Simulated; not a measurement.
BaPb3 on several prototypes, a ranking of structure types by relaxed energy

With the Python package of the program (0.2.0).

Notebook, run cell by cell (the value of a cell's last expression is shown):

In [1]:
```python
import warnings

import dft as az
import numpy as np
import spglib
```

In [2]:
```python
def fe3al(a_site, b_site, a):
    return (
        az.Lattice.fcc(a)
        .space_group(225)
        .atom(a_site, (0, 0, 0))
        .atom(b_site, (0.5, 0.5, 0.5))
        .atom(b_site, (0.25, 0.25, 0.25))
        .primitive()
    )


def cu3au(first, second, a):
    return (
        az.Lattice.cubic(a)
        .space_group(221)
        .atom(first, (0, 0, 0))
        .atom(second, (0, 0.5, 0.5))
    )
```

In [3]:
```python
def reo3(first, second, a):
    return (
        az.Lattice.cubic(a)
        .space_group(221)
        .atom(first, (0, 0, 0))
        .atom(second, (0.5, 0, 0))
    )
```

In [4]:
```python
def ground_state(name, crystal):
    calc = (
        crystal.calculation()
        .basis(420)
        .functional('pbesol')
        .kpoints(spacing=0.33)
        .occupations('gaussian', width=0.1)
        .stress()
        .band_table()
    )
    calc = calc.relax(force_tolerance=0.02, max_steps=60, cell=True)
    return calc.run()


def space_group(outcome):
    sites = outcome.report['lattice']['sites']
    kinds = sorted({site['symbol'] for site in sites})
    cell = (outcome.lattice.cell_ang, [site['position_frac'] for site in sites], [kinds.index(site['symbol']) for site in sites])
    return spglib.get_spacegroup(cell, symprec=0.01)


def volume_per_atom(outcome):
    return abs(np.linalg.det(outcome.lattice.cell_ang)) / len(outcome.lattice.sites)
```

In [5]:
```python
def pressure_gpa(outcome):
    return float(np.trace(outcome.report['stress_gpa']) / 3)

# a is a first guess in angstrom
warnings.simplefilter('ignore', az.DeckWarning)
```

In [6]:
```python
phases = {}
phases['Fe3Al'] = fe3al('Ba', 'Pb', 8.13)
phases['Cu3Au'] = cu3au('Ba', 'Pb', 5.12)
phases['ReO3'] = reo3('Ba', 'Pb', 5.59)

done = {name: ground_state(name, crystal) for name, crystal in phases.items()}
```

In [7]:
```python
energy = {name: o.report['energy_sigma0_ev'] / len(o.lattice.sites) for name, o in done.items()}
lowest = min(energy.values())
rows = [(name, len(o.lattice.sites), 1000 * (energy[name] - lowest), space_group(o), volume_per_atom(o), pressure_gpa(o)) for name, o in done.items()]
rows.sort(key=lambda row: row[2])
print('     phase       atoms  dE (meV/atom)  space group  V (A^3/atom)     P (GPa)')
for row in rows:
    print(f'{str(row[0]):>10}  {row[1]:10d}  {row[2]:13.1f}  {str(row[3]):>11}  {row[4]:12.3f}  {row[5]:10.2f}')
print('lowest in energy:', rows[0][0])
```
```text
     phase       atoms  dE (meV/atom)  space group  V (A^3/atom)     P (GPa)
     Cu3Au           4            0.0  Pm-3m (221)        31.736        0.00
     Fe3Al           4           92.7  Fm-3m (225)        32.920       -0.02
      ReO3           4         1529.7  Pm-3m (221)        66.801        0.02
lowest in energy: Cu3Au
```

Reading the output:
- Pressure is positive in compression.
- Spin-orbit coupling, which matters for elements this heavy, is left out.
- The cells are built on prototypes, so most aren't the phase found in nature. Rows bear the name of their start, and a relaxation keeps or raises the symmetry. Differences under about 40 meV an atom lie within the error of mesh and functional.
- Timing: 57 s on 1 thread of Arm Neoverse V2, on a shared host, peak memory 0.59 GiB.

(Lines on the test bed's own set-up are left out of the output.)
